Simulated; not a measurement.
## Two runs on BiRh

The structure comes from a relaxation in the same program, started in the zincblende type. Whether it is a known phase or the ground state wasn't checked. The listed cell was then made from it by scaling, straining or moving an atom.

First run: DFT, PBE, all-electron LAPW, scalar-relativistic.

Command: `dft run input.yaml --threads 1 --pin off --max-ram 2048MiB --backend cpu --events-out ev --progress --plain --runs-dir out` The run took 82 s on 1 thread of Intel(R) Xeon(R) 6975P-C (Granite Rapids), with other jobs on the host, peak memory 0.74 GiB.

```yaml
crystal:
  lattice:
    - [0.0, 3.0531315903, 3.0531315903]
    - [3.0531315903, 0.0, 3.0531315903]
    - [3.0531315903, 3.0531315903, 0.0]
  atoms:
    - { symbol: Rh, position: [-0.0131013023, 0.0131013023, 0.0131013023] }
    - { symbol: Bi, position: [0.25, 0.25, 0.25] }
kpoints:
  mp_grid: { grid: [9, 9, 9] }
scf:
  occupations: { method: fermi_dirac, width: 0.05 }
hamiltonian:
  xc: pbe
  pseudopotentials: { kind: all_electron, lapw: { basis_error: 0.001 } }
output:
  forces: true
  stress: true
  eigenvalues: true
```

Result: converged; pressure 0.23 GPa; largest force 0.664 eV/Å; no gap on the k mesh; 8 SCF iterations.

No spin–orbit coupling, which matters for the heavy atoms here.

The input is then changed:

```diff
@@ -7,4 +7,5 @@
     - { symbol: Rh, position: [-0.0131013023, 0.0131013023, 0.0131013023] }
     - { symbol: Bi, position: [0.25, 0.25, 0.25] }
+  symmetry: { detect: false }
 kpoints:
   mp_grid: { grid: [9, 9, 9] }
@@ -14,4 +15,5 @@
   xc: pbe
   pseudopotentials: { kind: all_electron, lapw: { basis_error: 0.001 } }
+  dispersion: d4
 output:
   forces: true
```

(1) What does the second run give?

Answers

(1) It converged; pressure -2.86 GPa; largest force 0.701 eV/Å; no gap on the k mesh; 8 SCF iterations.
